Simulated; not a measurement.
**A plane-wave run on FeF$_{3}$**

Input file of the program:

```yaml
crystal:
  lattice:
    - [3.86856603, 0.0, 0.0]
    - [0.0, 3.86856603, 0.0]
    - [0.0, 0.0, 3.86856603]
  atoms:
    - { symbol: Fe, position: [0.0, 0.0, 0.0], spin: 5.0 }
    - { symbol: F, position: [0.5, 0.0, 0.0] }
    - { symbol: F, position: [0.0, 0.5, 0.0] }
    - { symbol: F, position: [0.0, 0.0, 0.5] }
kpoints:
  mp_grid: { grid: [6, 6, 6], shift: [0, 0, 0] }
  band_path:
    path:
      - [0.0, 0.0, 0.0]
      - [0.0, 0.5, 0.0]
      - [0.5, 0.5, 0.0]
      - [0.0, 0.0, 0.0]
      - [0.5, 0.5, 0.5]
      - [0.0, 0.5, 0.0]
      - [0.5, 0.5, 0.5]
      - [0.5, 0.5, 0.0]
    npoints: 8
magnetization:
  spin_polarized: true
scf:
  occupations: { method: gaussian, width: 0.0737 }
  lower_state_search: "off"
  max_iter: 200
hamiltonian:
  pseudopotentials: { kind: paw }
  xc: pbe
  hubbard:
    projectors: all-electron-ortho-atomic
    sites: [{ species: Fe, l: d, u_eff: 5.72 }]
basis:
  ecutwfc: 420
  fft_grid_basis: typed
output:
  forces: true
  stress: true
  eigenvalues: true
  bader: true
  populations: true
  elf: true
  write_potential: true
  volumetric_format: npy
  dos:
    e_range: [-12, 8]
    de: 0.05
    projected: { site_lists: { F: [F], Fe: [Fe] } }
checkpoint:
  read: saved_state
```

The run starts from an earlier solution of this cell. Magnetic state (reached from a saved solution, and it need not be the lowest): Fe1 up.

Parts of the output:

```
Magnetization: 5.0000 μB (21.0000 up, 16.0000 down)
Absolute magnetization: 5.0034 μB (∫|ρ↑−ρ↓|, with the PAW one-centre terms)
Spin contamination: 0.0023 ħ² per cell (⟨S²⟩ above its minimum at these occupations)
Per-site moments (μB) at R_I (Å): [(4.1234, 0.7979), (0.1477, 0.7979), (0.1477, 0.7979), (0.1477, 0.7979)]
Free energy (F): -6903.9761 eV
Harris-Foulkes:  -6903.9761 eV  (|F-HF|=1.64e-7)
Internal energy: -6903.9761 eV  (E = F + TS)
E sigma→0 (E₀):  -6903.9761 eV
Fermi energy:    2.8858 eV
--- Per-component energies (eV) ---
  E_band       = -660.0867
  E_kinetic    = 947.6238
  E_local      = -5729.2636  (includes V_loc(G=0)·N_el)
  E_nonlocal   = 445.1933
  E_hartree    = 2315.9587
  E_xc         = -351.8972
  E_vxc        = -451.3407  (∫ρ·V_xc dr)
  E_hubbard    = 1.5234  (on-site DFT+U / exact-exchange correction)
  E_vhub       = -12.8271  (the Hubbard potential's part of the band-sum identity)
  E_paw        = -1966.3579  (= ΣΔE_a)
  E_vpaw       = -491.3911  (= ΣTr[D̂ρ^β])
  E_aug_tail   = 0.0079  (compensation charges beyond the density's cutoff)
  E_ewald      = -2566.7646
  E_smearing   =  0.0000  (= −TS)
--- Stress (GPa, compression-positive) ---
        4.7256       0.0000       0.0000
        0.0000       4.7256       0.0000
        0.0000       0.0000       4.7256
  P = ⅓ Tr σ = 4.7256 GPa (47.256 kbar)
--- Löwdin populations: 4 sites ---
  site symbol       q [e]    m [muB]
     0     Fe     14.0153     4.3328
     1      F      7.6137     0.2079
     2      F      7.6137     0.2079
     3      F      7.6137     0.2079
  spilling = 0.0039 (of n_electrons = 37.0000)
--- Bader charges: 4 sites ---
  site symbol  charge [e]  shift [e]    m [muB]
     0     Fe      2.1825     0.0029     4.4541
     1      F     -0.7275     0.0010     0.1819
     2      F     -0.7275     0.0010     0.1819
     3      F     -0.7275     0.0010     0.1819
```

Origin: a known structure type with other elements, at an estimated volume, so it need not be a known compound.

The run behind this (4 atoms in its input) took 24 s on one thread (processor not recorded). The program was a development build.
